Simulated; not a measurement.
## An added O started as a split pair with an O atom in spinel ZnAl2O4, 57 atoms, charge −2 (first site at 0.486, 0.486, 0.264 in fractions of the cell)

All numbers come from an electronic-structure code (PAW, plane waves, no spin–orbit coupling) at the single k point (¼, ¼, ¼) without its symmetry partners. The atoms were relaxed with PBEsol in a fixed cell; other functionals are single points on those atoms unless said otherwise. The valence top and gap of the host come from the perfect supercell at Γ, which can miss a band edge that doesn't fold there, HSE06 (atoms relaxed with HSE06) gap 5.97 eV. The charge correction uses an assumed dielectric constant of 8.5.

Cell: a = 8.091 Å, b = 8.091 Å, c = 8.091 Å, α = 90.00°, β = 90.00°, γ = 90.00°.

Nearest atoms after relaxation, from the placed atom (for vacancies from the middle of the vacant sites): Al at 1.75 Å, Al at 1.87 Å, Zn at 1.97 Å, Zn at 2.06 Å, O at 2.19 Å, O at 2.24 Å, O at 2.39 Å, O at 2.41 Å.

Chemical potentials μ are those of reference phases of the elements at zero temperature by the same functional (the usual solids, diamond for C, grey Sn, and the molecules H2, N2, O2, F2, Cl2, Br2 and S8).

| functional | E(defect) − E(host) − Σ nμ + q·E_VBM (eV) | monopole (eV) | alignment (eV) | formation energy at E_F = VBM (eV) | moment (μB) | wall time, shared host |
| --- | --- | --- | --- | --- | --- | --- |
| HSE06 (atoms relaxed with HSE06) | 10.90 | 1.19 | 0.00 | 12.09 | 0 (no spin) | 12 s on NVIDIA GB200 (relaxation) |

Question: How does the monopole term follow by hand for this cubic cell?

Answer: q²·α·e²/(4πε₀)/(2εL) with the Madelung constant α = 2.837 and e²/4πε₀ = 14.40 eV·Å: 4 × 2.837 × 14.40 / (2 × 8.5 × 8.091) = 1.19 eV.

HSE06 (atoms relaxed with HSE06) one-electron levels near the gap (the ten most localised at most), from the host's valence top, not corrected for the charge's images:

```csv
level (eV),spin,filling,atoms sharing it,element of the atom with most weight
-0.28,both,2.00,31.9,spread
-0.18,both,2.00,29.7,spread
-0.06,both,2.00,24.9,spread
0.04,both,2.00,27.6,spread
0.13,both,2.00,19.9,spread
0.44,both,2.00,9.0,O
0.50,both,2.00,8.0,O
0.56,both,2.00,12.0,O
1.03,both,2.00,6.8,O
2.37,both,2.00,4.3,O
```

All elements are taken at their own reference at once; growth conditions shift these energies, within the limits that competing phases set.

One k point and a cell of this size can leave errors of several tenths of an eV in such numbers.
